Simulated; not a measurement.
## Two states of VF$_{2}$

```yaml
crystal:
  lattice:
    - [4.97029, 0.00000, 0.00000]
    - [0.00000, 4.97029, 0.00000]
    - [0.00000, 0.00000, 3.26723]
  atoms:
    - { symbol: V, position: [0.00000, 0.00000, 0.00000] }
    - { symbol: V, position: [0.50000, 0.50000, 0.50000] }
    - { symbol: F, position: [0.30400, 0.30400, 0.00000] }
    - { symbol: F, position: [0.69600, 0.69600, 0.00000] }
    - { symbol: F, position: [0.80400, 0.19600, 0.50000] }
    - { symbol: F, position: [0.19600, 0.80400, 0.50000] }
```

Level: PBEsol; 420 eV; 5×5×7 Γ-centred mesh; fermi-dirac occupations (width 0.1 eV); the program, fixed geometry.

State A: V1 up, V2 up (collinear spin). State B: V1 up, V2 down (collinear spin).

Q: Compare the two self-consistent states.

A: State A is lower by 3.0 meV an atom at zero smearing.

| state | free energy (meV/atom) | largest moment in a small sphere (μB) | net moment (μB/cell) | gap on mesh (eV) | pressure (GPa) | largest force (eV/Å) |
| --- | --- | --- | --- | --- | --- | --- |
| A | 0.0 | 2.29 | 6.00 | 0.47 | -9.0 | 0.16 |
| B | 3.5 | 2.26 | 0.00 | 1.06 | -9.2 | 0.20 |

Origin: a known structure type with other elements, at an estimated volume, so it need not be a known compound. Caveats: an odd or shifted mesh can miss the band edges, so this level's true gap may be smaller.

Two timed runs behind this (inputs of 6 atoms) took 51 s of wall time each, on one thread (processor not recorded). The program was a development build.
